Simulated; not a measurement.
An input:

```yaml
crystal:
  lattice:
    - [1.7214520229, 0.0, 0.0]
    - [0.0, 1.7214520229, 0.0]
    - [0.0, 0.0, 1.7214520229]
  atoms:
    - { symbol: C, position: [0.0, 0.0, 0.0] }
hamiltonian:
  xc: r2scan
  pseudopotentials:
    kind: paw
    paw:
      C: "pseudopotentials/C.paw"
basis:
  ecutwfc: 500
  fft_grid_basis: typed
kpoints:
  mp_grid: { grid: [20, 20, 20], shift: [0, 0, 0] }
magnetization:
  spin_polarized: false
scf:
  occupations: { method: fermi_dirac, width: 0.1 }
  lower_state_search: "off"
output:
  stress: true
```

and its output:

```
Engine: dft, x86_64-unknown-linux-gnu
Pseudopotentials: kind: paw
Pseudopotential: C, paw, valence charge 4, recommended cutoff 500 eV (meta_gga) 
Functional definition: r2SCAN
  parameter k0 = 0.174
  parameter k1 = 0.065
  parameter a1 = 4.9479
  exchange = r2scan_x(k0 = k0, k1 = k1, a1 = a1)
  correlation = r2scan_c
Crystal: 1 atoms, lattice volume = 5.101 Å³
Basis set: ecut = 500 eV, 123 PW (Γ), exchange–correlation on 60×60×60 points (64 copies of the dense FFT grid, shifted against one another)
Bands: 6, of which v1, the nominal top of the filled ones, is band 2 counted from 1 (1 counted from 0)
Symmetry: 48 space group operations
Space group: Pm-3m (ITA 221), of the structure as read, at distance tolerance 1.7e-5 Å
k-points: 286 of 8000
Non-local potential: C, projectors of the file, l = 0: 2, l = 1: 2, l = 2: 1
PAW form: soft (Blöchl's): semilocal exchange-correlation on the pseudo side does not see the compensation charge
PAW frozen core: C, regenerated for the run's functional (the file was generated under x = pbe(κ = 0.804, μ = 0.2195149727645171), c = pbe(β = 0.06672455060314922))
PAW one-centre angular grid: C, 302 points (default); XC on 239 of its mesh's 2573 points in the sphere
Initial density: superposition of atomic densities (neutral atoms: chi_scale 0, normalization atom), corrected by the library's trained network
Initial wavefunctions: pseudopotential atomic-orbital guess
Functional: x = r2scan, c = r2scan; τ floored in thin density (d = 2e-4 eV/Å³)
SCF iter   1: F=-248.690108 eV  HF=-248.644391 eV  |F-HF|=4.57e-2  |Δ(HF+E_count)|=         —  Δρ=7.50e-3  dr2=5.02e-4  dr2_τ=1.02e-1  ethr=1.77e-3  ⟨swp⟩=4.9  Hψ=13935  notcnv=0
SCF iter   2: F=-248.691911 eV  HF=-248.691315 eV  |F-HF|=5.96e-4  |Δ(HF+E_count)|=   4.69e-2  Δρ=4.83e-3  dr2=2.70e-4  dr2_τ=3.20e-5  ethr=1.26e-5  ⟨swp⟩=2.0  Hψ=5699  notcnv=0  defer=21
SCF iter   3: F=-248.691958 eV  HF=-248.691927 eV  |F-HF|=3.05e-5  |Δ(HF+E_count)|=   6.12e-4  Δρ=9.69e-4  dr2=2.09e-5  dr2_τ=6.11e-6  ethr=6.76e-6  ⟨swp⟩=2.0  Hψ=2527  notcnv=0  defer=21
SCF iter   4: F=-248.691960 eV  HF=-248.691957 eV  |F-HF|=3.91e-6  |Δ(HF+E_count)|=   2.96e-5  Δρ=4.02e-4  dr2=3.38e-6  dr2_τ=4.33e-7  ethr=5.23e-7  ⟨swp⟩=2.0  Hψ=2283  notcnv=0  defer=21
iter 5 did not close the SCF: its close was put off for the readings that it lacked (scf_convergence_deferred on its scf_iter line)
SCF iter   5: F=-248.691961 eV  HF=-248.691961 eV  |F-HF|=4.38e-9  |Δ(HF+E_count)|=   4.36e-6  Δρ=1.51e-5  dr2=3.34e-9  dr2_τ=4.52e-10  ethr=8.45e-8  ⟨swp⟩=2.0  Hψ=2279  notcnv=0  defer=21
SCF iter   6: F=-248.691961 eV  HF=-248.691961 eV  |F-HF|=3.37e-11  |Δ(HF+E_count)|=   4.95e-9  Δρ=1.34e-6  dr2=3.76e-11  dr2_τ=3.69e-12  ethr=8.35e-11  ⟨swp⟩=1.0  Hψ=4843  notcnv=0
SCF 1 converged in 6 iterations: F = -248.691961 eV  dr2 = 3.76e-11
SCF converged after 6 iterations
Free energy (F): -248.691961 eV
Harris-Foulkes:  -248.691961 eV  (|F-HF|=3.37e-11)
Internal energy: -248.681087 eV  (E = F + TS)
E sigma→0 (E₀):  -248.686524 eV
Entropy (-TS):   -0.010874 eV (-10.874 meV/atom)
Fermi energy:    16.276958 eV
--- Per-component energies (eV) ---
  E_band       = 26.016537
  E_kinetic    = 90.136196
  E_local      = -33.219219  (includes V_loc(G=0)·N_el)
  E_nonlocal   = 26.737464
  E_hartree    = 5.290927
  E_xc         = -47.629461
  E_vxc        = -66.116061  (∫ρ·V_xc dr)
  E_paw        = -100.104242  (= ΣΔE_a)
  E_vpaw       = -5.713203  (= ΣTr[D̂ρ^β])
  E_aug_tail   = 0.000003  (compensation charges beyond the density's cutoff)
  E_vtau       = 3.609526  (kinetic-family band-sum trace: ∫τ·v_τ [+ j·A + Jᵃ·Aᵃ] dr)
  E_ewald      = -189.867983
  E_core_change = -0.024774  (= ΣΔE_core)
  E_smearing   = -0.010874  (= −TS)
  E_closure    = 0.000000  (closes the sum)
  Σ components = -248.691961   (vs F -248.691961, Δ=0.00e0)
--- Stress (GPa, compression-positive) ---
       37.201275       0.000000       0.000000
        0.000000      37.201275       0.000000
        0.000000       0.000000      37.201275
  P = ⅓ Tr σ = 37.2013 GPa (372.013 kbar)
```

Launched by

```sh
dft run input.yaml --threads 1 --pin off --max-ram 3584MiB --backend cpu --events-out ev --progress --plain --runs-dir out
```

On 1 thread of Intel(R) Xeon(R) Platinum 8259CL CPU @ 2.50GHz (Skylake/Cascade Lake) (shared host) this took about 3.2 s of wall time and 3.1 s of CPU time.
